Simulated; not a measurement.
# Formation energy of SiRh

```
CELL_PARAMETERS angstrom
2.92876 0.00000 0.00000
0.00000 2.92876 0.00000
0.00000 0.00000 2.92876
ATOMIC_POSITIONS crystal
Si 0.50000 0.50000 0.50000
Rh 0.00000 0.00000 0.00000
```

The cell comes from a relaxation on PAW files under the same functional, begun from a database entry that needn't be the ground state.

All numbers are LDA results (scalar-relativistic) from the program, with a Γ-centred 14×14×14 k mesh, Fermi–Dirac smearing of 0.05 eV, no spin polarisation. Methods: LAPW: all electrons, basis error target 0.5 meV/atom; PAW: frozen-core files, cutoff 420 eV.

The elements are taken as Rh fcc, Si diamond, each relaxed on PAW files under the same functional and computed by the same method as the compound; zero-point and thermal terms are left out.

The PAW files were made under PBE.

(1) Give the formation energy by each method, with the residual pressure at this cell and the LAPW gap.

(2) Give the LAPW value for one formula unit in kJ/mol.

Answers

(1) 

| method | ΔE(formation) (eV/atom) | P at this cell (GPa) | gap (eV) |
| --- | --- | --- | --- |
| LAPW | -0.600 | 0.05 | 0.00 |
| PAW | -0.603 | -0.02 | – |

(2) -0.600 eV/atom × 2 atoms × 96.485 kJ/(mol·eV) = -115.8 kJ/mol, at zero temperature and without zero-point motion.

Of two timed runs behind this (inputs of 2 atoms), the shorter needed 3.3 s of wall time and the longer 35 s, on one thread of Arm Neoverse V1. Launch command: `dft run input.yaml --threads 1 --pin off --max-ram 2048MiB --backend cpu --events-out ev --progress --plain --runs-dir out`. The hosts were shared with other jobs. The program was a development build.
